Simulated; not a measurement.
This guess for ScAs5 is about to be relaxed.

```cif
data_structure
_symmetry_space_group_name_H-M 'P 1'
_symmetry_Int_Tables_number 1
_cell_length_a 5.7421
_cell_length_b 5.7421
_cell_length_c 5.7421
_cell_angle_alpha 60.000
_cell_angle_beta 60.000
_cell_angle_gamma 60.000
_cell_volume 133.87
loop_
_atom_site_label
_atom_site_type_symbol
_atom_site_fract_x
_atom_site_fract_y
_atom_site_fract_z
_atom_site_occupancy
Sc1 Sc 0.00000 0.00000 0.00000 1
As1 As 0.37500 0.37500 0.87500 1
As2 As 0.37500 0.87500 0.37500 1
As3 As 0.87500 0.37500 0.37500 1
As4 As 0.37500 0.37500 0.37500 1
As5 As 0.75000 0.75000 0.75000 1
```

All numbers below come from an electronic-structure code, DFT PBE, scalar-relativistic, plane waves, PAW. Cutoff 420 eV, Gaussian smearing, Γ-centred meshes. Cell and atoms relax first on a coarse mesh and then on a finer one. In between, the cell is made exact in the group found at 0.06 Å. In metals the finer mesh still leaves noise of several meV/atom or more. The steps can't lower the symmetry of their start. No spin polarisation in the relaxation; trial moments died out in a coarse test.

A guess keeps its type if space group and coordination stay and the shape of the cell changes little (axis ratios within about 15 %, angles within 6°); the volume may change.

Question: Does it keep its structure type, or change into something else?

Answer: It keeps its type. The symmetry stays F-43m (No. 216). The volume per atom shrinks by 10.7 %, from 22.3 to 19.9 Å³. The shortest distance goes from 2.87 Å (As–As) to 2.75 Å (As–As). Counting neighbours within 15 % of an atom's shortest distance, the start has As 6/16, Sc 16 and the end As 6/16, Sc 16.

Energies over the elements count from the elements' standard structures at the same level, with no fitted energy shifts.

Question: At what energy does it end?

Answer: +0.11 eV/atom. It can't be a ground state, since the elements alone are lower.

The last run used an 8×8×8 mesh for its 6-atom cell and Gaussian smearing of 0.10 eV. The reference form of As is held partly by dispersion forces, which this level lacks. Symmetry constrained the relaxation, so the result can be a saddle point. Another cell of ScAs5 relaxed alike, in P-6m2, lies 182 meV/atom lower, so this cell isn't the stable form at this level.

In counts of neighbours, a slash parts the counts of unlike sites.

Wall-clock times with 6 atoms in the input, where recorded: PBE single point (2 runs), 4.5 to 18 s each; PBE cell relaxation (3 runs), 26 s to 7.4 min each. They ran on one thread of Arm Neoverse V1. Launch command: `dft run input.yaml --threads 1 --pin off --max-ram 2560MiB --backend cpu --events-out ev --progress --plain --runs-dir out`. The times give a sense of scale, and aren't a controlled comparison. The hosts were shared with other jobs. The program was a development build.
